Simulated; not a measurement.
Computed with an electronic-structure code, DFT PBE, scalar-relativistic, plane waves, PAW. All cells share a 420 eV cutoff and Γ-centred k meshes spaced about 0.3 Å⁻¹ or finer (0.25 for metals, 2π included). No spin polarisation.

Relaxed forms of Mg3SnO4:

Cell 1.

Space group P4/nmm:1 (No. 129). a = 3.104 Å, b = 3.104 Å, c = 19.266 Å, α = 90.00°, β = 90.00°, γ = 90.00°
```
atom  site  symmetry       x       y       z
  Mg    2c       4mm  0.5000  0.0000  0.1626
  Mg    2c       4mm  0.5000  0.0000  0.7304
  Mg    2c       4mm  0.5000  0.0000  0.9460
  Sn    2c       4mm  0.5000  0.0000  0.4095
   O    2c       4mm  0.5000  0.0000  0.0542
   O    2c       4mm  0.5000  0.0000  0.2722
   O    2c       4mm  0.5000  0.0000  0.6263
   O    2c       4mm  0.5000  0.0000  0.8379
```

Cell 2.

Space group P-4m2 (No. 115). a = 3.361 Å, b = 3.361 Å, c = 9.889 Å, α = 90.00°, β = 90.00°, γ = 90.00°
| atom | site | symmetry | x | y | z |
| --- | --- | --- | --- | --- | --- |
| Mg | 2e | 2mm. | 0.0000 | 0.0000 | 0.7225 |
| Mg | 1c | -4m2 | 0.5000 | 0.5000 | 0.5000 |
| Sn | 1b | -4m2 | 0.5000 | 0.5000 | 0.0000 |
| O | 2g | 2mm. | 0.0000 | 0.5000 | 0.3889 |
| O | 2g | 2mm. | 0.5000 | 0.0000 | 0.1657 |

Cell 3.

Space group P3m1 (No. 156). a = 3.477 Å, b = 3.477 Å, c = 11.301 Å, α = 90.00°, β = 90.00°, γ = 120.00°
| atom | site | symmetry | x | y | z |
| --- | --- | --- | --- | --- | --- |
| Mg | 1c | 3m. | 0.6667 | 0.3333 | 0.3194 |
| Mg | 1c | 3m. | 0.6667 | 0.3333 | 0.6949 |
| Mg | 1a | 3m. | 0.0000 | 0.0000 | 0.5081 |
| Sn | 1a | 3m. | 0.0000 | 0.0000 | 0.0544 |
| O | 1c | 3m. | 0.6667 | 0.3333 | 0.1328 |
| O | 1c | 3m. | 0.6667 | 0.3333 | 0.5100 |
| O | 1a | 3m. | 0.0000 | 0.0000 | 0.3198 |
| O | 1a | 3m. | 0.0000 | 0.0000 | 0.7024 |

Their energies and Kohn–Sham gaps, in order of energy:

| row | ΔE (meV/atom) | gap on mesh (eV) |
| --- | --- | --- |
| a | 0 | 1.15 |
| b | 59 | 1.50 |
| c | 117 | 0.40 |

Question: Which row belongs to which cell?

Answer: Row a is cell 1, row b is cell 3, row c is cell 2. Counting O atoms around Mg and Sn (those within 1.25 times the shortest such distance or 1.15 times the sum of covalent radii; a plus sign parts nearer from farther groups; a slash parts the counts of unlike sites): cell 1 (P4/nmm, 11.6 Å³/atom) has Mg 6, Sn 4+1; cell 2 (P-4m2, 14.0 Å³/atom) has Mg 4, Sn 4; cell 3 (P3m1, 14.8 Å³/atom) has Mg 4/5, Sn 3.

Gaps are read on each cell's k mesh and can be smaller between its points; Kohn–Sham gaps at this level usually fall short of measured ones. No dispersion correction is applied, so the spacing and binding between layers, chains or molecules are poorly described (P4/nmm, P3m1), and this can change margins and order among such cells. Cell 1 has imaginary phonons (to 86i cm⁻¹), so it is a saddle point at this level. A kick in its own cell came back all the same. With atoms moved at random, cell 3 ended within 5 meV/atom of its own energy, in a cell of lower symmetry. Other cells relaxed within their symmetry can be saddle points.

Wall-clock times, where recorded: PBE cell relaxation (3 runs, 8 to 16 atoms), 38 s to 2.5 min each on one thread; PBE phonon run, 26 min on 3 threads. They ran on Intel Xeon Gold 6455B (Sapphire Rapids). Launch command of the longest: `dft run input.yaml --threads 3 --pin off --max-ram 7680MiB --backend cpu --events-out ev --progress --plain --runs-dir out`. The times give a sense of scale, and aren't a controlled comparison. The hosts were shared, and the program was a development build.
